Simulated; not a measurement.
# P started on a Ge site in diamond Ge, 64 atoms, charge +1

All numbers come from an electronic-structure code (PAW, plane waves, no spin–orbit coupling) at the single k point (¼, ¼, ¼) without its symmetry partners. The atoms were relaxed with PBEsol in a fixed cell; other functionals are single points on those atoms unless said otherwise. The valence top and gap of the host come from its small cell on a dense mesh, with the band extrema sought between the mesh points, lined up by the mean potential, PBEsol gap 0.00 eV, r²SCAN gap 0.35 eV. The charge correction uses an assumed dielectric constant of 16.0.

Relaxed structure:

```yaml
crystal:
  lattice:
    - [11.35118, 0.00000, 0.00000]
    - [0.00000, 11.35118, 0.00000]
    - [0.00000, 0.00000, 11.35118]
  atoms:
    - { symbol: Ge, position: [0.99995, 0.99990, 0.99986] }
    - { symbol: Ge, position: [0.00018, 0.00012, 0.49959] }
    - { symbol: Ge, position: [0.00022, 0.49965, 0.00010] }
    - { symbol: Ge, position: [0.00046, 0.50012, 0.50008] }
    - { symbol: Ge, position: [0.49970, 0.00014, 0.00012] }
    - { symbol: Ge, position: [0.50019, 0.00046, 0.50009] }
    - { symbol: Ge, position: [0.50014, 0.50016, 0.00038] }
    - { symbol: Ge, position: [0.12502, 0.12463, 0.12484] }
    - { symbol: Ge, position: [0.12600, 0.12574, 0.62584] }
    - { symbol: Ge, position: [0.12602, 0.62569, 0.12592] }
    - { symbol: Ge, position: [0.12478, 0.62536, 0.62555] }
    - { symbol: Ge, position: [0.62592, 0.12577, 0.12592] }
    - { symbol: Ge, position: [0.62574, 0.12437, 0.62562] }
    - { symbol: Ge, position: [0.62575, 0.62534, 0.12464] }
    - { symbol: Ge, position: [0.62386, 0.62361, 0.62376] }
    - { symbol: Ge, position: [0.24956, 0.24925, 0.99929] }
    - { symbol: Ge, position: [0.25026, 0.24999, 0.49774] }
    - { symbol: Ge, position: [0.25002, 0.75009, 0.00009] }
    - { symbol: Ge, position: [0.25112, 0.74926, 0.50202] }
    - { symbol: Ge, position: [0.75027, 0.24980, 0.00006] }
    - { symbol: Ge, position: [0.74958, 0.25083, 0.50213] }
    - { symbol: Ge, position: [0.75050, 0.75021, 0.00014] }
    - { symbol: Ge, position: [0.74986, 0.74961, 0.49831] }
    - { symbol: Ge, position: [0.37474, 0.37456, 0.12376] }
    - { symbol: Ge, position: [0.37660, 0.37639, 0.62308] }
    - { symbol: Ge, position: [0.37508, 0.87403, 0.12591] }
    - { symbol: Ge, position: [0.37546, 0.87611, 0.62521] }
    - { symbol: Ge, position: [0.87426, 0.37483, 0.12588] }
    - { symbol: Ge, position: [0.87632, 0.37529, 0.62534] }
    - { symbol: Ge, position: [0.87553, 0.87536, 0.12510] }
    - { symbol: Ge, position: [0.87504, 0.87487, 0.62580] }
    - { symbol: Ge, position: [0.24946, 0.99901, 0.24947] }
    - { symbol: Ge, position: [0.24999, 0.99981, 0.75019] }
    - { symbol: Ge, position: [0.25014, 0.49748, 0.25015] }
    - { symbol: Ge, position: [0.25113, 0.50182, 0.74945] }
    - { symbol: Ge, position: [0.75024, 0.99980, 0.24990] }
    - { symbol: Ge, position: [0.75047, 0.99985, 0.75053] }
    - { symbol: Ge, position: [0.74948, 0.50176, 0.25108] }
    - { symbol: Ge, position: [0.74981, 0.49812, 0.74978] }
    - { symbol: Ge, position: [0.37469, 0.12375, 0.37450] }
    - { symbol: Ge, position: [0.37498, 0.12586, 0.87398] }
    - { symbol: Ge, position: [0.37647, 0.62310, 0.37628] }
    - { symbol: Ge, position: [0.37539, 0.62531, 0.87611] }
    - { symbol: Ge, position: [0.87413, 0.12586, 0.37478] }
    - { symbol: Ge, position: [0.87549, 0.12517, 0.87538] }
    - { symbol: Ge, position: [0.87621, 0.62525, 0.37524] }
    - { symbol: Ge, position: [0.87506, 0.62579, 0.87484] }
    - { symbol: Ge, position: [0.99942, 0.24926, 0.24931] }
    - { symbol: Ge, position: [0.00017, 0.24982, 0.75019] }
    - { symbol: Ge, position: [0.00009, 0.75008, 0.24982] }
    - { symbol: Ge, position: [0.00029, 0.75029, 0.75028] }
    - { symbol: Ge, position: [0.49784, 0.25007, 0.25007] }
    - { symbol: Ge, position: [0.50221, 0.25091, 0.74933] }
    - { symbol: Ge, position: [0.50223, 0.74930, 0.25094] }
    - { symbol: Ge, position: [0.49838, 0.74967, 0.74966] }
    - { symbol: Ge, position: [0.12383, 0.37446, 0.37473] }
    - { symbol: Ge, position: [0.12601, 0.37478, 0.87418] }
    - { symbol: Ge, position: [0.12591, 0.87392, 0.37498] }
    - { symbol: Ge, position: [0.12525, 0.87532, 0.87552] }
    - { symbol: Ge, position: [0.62325, 0.37622, 0.37659] }
    - { symbol: Ge, position: [0.62535, 0.37528, 0.87626] }
    - { symbol: Ge, position: [0.62537, 0.87606, 0.37547] }
    - { symbol: Ge, position: [0.62582, 0.87475, 0.87507] }
    - { symbol: P, position: [0.50055, 0.50040, 0.50036] }
```

Chemical potentials μ are those of reference phases of the elements at zero temperature by the same functional (the usual solids, diamond for C, grey Sn, and the molecules H2, N2, O2, F2, Cl2, Br2 and S8).

```tsv
functional	E(defect) − E(host) − Σ nμ + q·E_VBM (eV)	monopole (eV)	alignment (eV)	formation energy at E_F = VBM (eV)	moment (μB)	wall time, shared host
PBEsol	0.27	0.11	-0.04	0.34	0 (no spin)	7.5 s on NVIDIA GB300 (relaxation)
```

Problem. Estimate the formation energy and moment that r²SCAN gives on these atoms.

Solution. 0.20 eV at E_F = VBM (0.13 eV before the monopole term 0.11 eV and the alignment -0.04 eV), moment 0 (no spin).

Problem. How does the monopole term follow by hand for this cubic cell?

Solution. q²·α·e²/(4πε₀)/(2εL) with the Madelung constant α = 2.837 and e²/4πε₀ = 14.40 eV·Å: 1 × 2.837 × 14.40 / (2 × 16.0 × 11.351) = 0.11 eV.

r²SCAN one-electron levels near the gap (the ten most localised at most), from the host's valence top, not corrected for the charge's images:

| level (eV) | spin | filling | atoms sharing it | element of the atom with most weight |
| --- | --- | --- | --- | --- |
| 0.46 | both | 0.00 | 55.0 | spread |

One k point and a cell of this size can leave errors of several tenths of an eV in such numbers.

Ionised phosphorus costs little to place on the Ge site when the Fermi level is at the valence top: 0.34 eV with PBEsol and 0.20 eV with r²SCAN. The reason is simple bonding chemistry. Phosphorus brings one valence electron more than germanium, and once that electron is removed, P⁺ has the valence count of the atom it replaces and can form four ordinary bonds. The surrounding Ge atoms move slightly inward, as expected for the smaller phosphorus atom, with no sign of a broken bond or an off-centre distortion.

The empty level at 0.46 eV lies above the r²SCAN gap of 0.35 eV and is spread over most of the cell, so it is probably a conduction-band state perturbed by the donor rather than a deep phosphorus orbital. This fits the familiar shallow-donor behaviour of phosphorus in germanium, where strong screening and a light effective mass bind the extra electron only weakly. The donor binding energy itself doesn't follow from these data, since the neutral state was not computed.
